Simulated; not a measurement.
# Zn2Cd3O5: balancing the decomposition

Method: DFT PBE, scalar-relativistic, plane waves, PAW. All cells share a 420 eV cutoff and Γ-centred k meshes spaced at most about 0.3 Å⁻¹ (about 0.25 or finer for metals, 2π included). No spin polarisation.

The zero of energy is the elements' standard structures at the same level (O₂ as a molecule); no fitted shifts are applied.

Temperature and zero-point effects are left out.

A trial structure of Zn2Cd3O5 (reached from: Zn and Cd ordered on zinc blende sites; relaxed: space group I-4m2 (No. 119), a = 3.454 Å, c = 24.974 Å) has a formation energy of -1.143 eV/atom. At its composition the lowest mixture among the elements and 7 reference phases computed alike (others may be missing) consists of these:

| phase | source | ΔE_f (eV/atom) |
| --- | --- | --- |
| CdO (Fm-3m) | textbook type | -1.010 |
| ZnO (P6_3mc) | COD | -1.424 |

Problem. Write the balanced decomposition and find its energy per atom, per formula unit and per mole of formula units.

Solution. Balancing Zn, Cd and O gives Zn2Cd3O5 → 3 CdO + 2 ZnO. The left side holds 10 atoms, and the products take 6/10 (CdO) and 4/10 (ZnO) of them. The mixture therefore lies at 6/10 × (-1.010) + 4/10 × (-1.424) = -1.176 eV/atom. The reaction energy is -1.176 − (-1.143) = -0.033 eV/atom. Times 10 atoms that is -0.330 eV per Zn2Cd3O5, and times 96.485 it is -32 kJ per mole of Zn2Cd3O5. Decomposition is downhill, so the trial structure is unstable against this mixture.
